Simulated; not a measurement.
Theory: DFT PBE, scalar-relativistic, plane waves, PAW. All cells share a 420 eV cutoff and Γ-centred k meshes spaced at most about 0.3 Å⁻¹ (about 0.25 or finer for metals, 2π included). No spin polarisation.

These are static total energies at zero pressure.

Question: Order these relaxed structures of La2F3 by energy, lowest first, with the energy over the lowest of them.
1.

Space group P6/mmm (No. 191). a = 6.183 Å, b = 6.183 Å, c = 4.546 Å, α = 90.00°, β = 90.00°, γ = 120.00°
| atom | site | symmetry | x | y | z |
| --- | --- | --- | --- | --- | --- |
| La | 2c | -6m2 | 0.3333 | 0.6667 | 0.0000 |
| F | 2d | -6m2 | 0.3333 | 0.6667 | 0.5000 |
| F | 1b | 6/mmm | 0.0000 | 0.0000 | 0.5000 |

2.

Space group Pm-3m (No. 221). a = 4.854 Å, b = 4.854 Å, c = 4.854 Å, α = 90.00°, β = 90.00°, γ = 90.00°
```
atom  site  symmetry       x       y       z
  La    1b      m-3m  0.5000  0.5000  0.5000
  La    1a      m-3m  0.0000  0.0000  0.0000
   F    3d    4/mm.m  0.5000  0.0000  0.0000
```

3.

Space group P4/mmm (No. 123). a = 3.736 Å, b = 3.736 Å, c = 8.171 Å, α = 90.00°, β = 90.00°, γ = 90.00°
| atom | site | symmetry | x | y | z |
| --- | --- | --- | --- | --- | --- |
| La | 2g | 4mm | 0.0000 | 0.0000 | 0.7194 |
| F | 2e | mmm. | 0.5000 | 0.0000 | 0.5000 |
| F | 1a | 4/mmm | 0.0000 | 0.0000 | 0.0000 |

4.

Space group I4/mmm (No. 139). a = 3.401 Å, b = 3.401 Å, c = 14.479 Å, α = 90.00°, β = 90.00°, γ = 90.00°
| atom | site | symmetry | x | y | z |
| --- | --- | --- | --- | --- | --- |
| La | 4e | 4mm | 0.5000 | 0.5000 | 0.3823 |
| F | 2b | 4/mmm | 0.5000 | 0.5000 | 0.0000 |
| F | 4e | 4mm | 0.0000 | 0.0000 | 0.3072 |

Answer: 3 (0 meV/atom), 4 (164 meV/atom), 2 (366 meV/atom), 1 (711 meV/atom). Counting F atoms around La (those within 1.25 times the shortest such distance or 1.15 times the sum of covalent radii, 1.27 where that leaves under three; a plus sign parts nearer from farther groups; the shortest distance is added where it exceeds 1.18 times the sum of covalent radii; a slash parts the counts of unlike sites): cell 3 has La 1+4; cell 4 has La 9; cell 2 has La 6/12 from 3.4 Å; cell 1 has La 2. All come from invented guesses. The lowest form computed isn't among them: it has the La2O3 (A sesquioxide) type, space group P-3m1 (No. 164), 17.7 Å³/atom and lies 69 meV/atom below the best shown.

In P4/mmm, I4/mmm, Pm-3m, P6/mmm an odd number of electrons in the primitive cell allows no gap without spin; a larger cell or a magnetic state could open one. A magnetic state wasn't ruled out in cells without spin, among them P4/mmm, I4/mmm, Pm-3m, P6/mmm. Cells relaxed within their symmetry can be saddle points. Some candidate types were left out of the draw beforehand, so a known form may be missing.
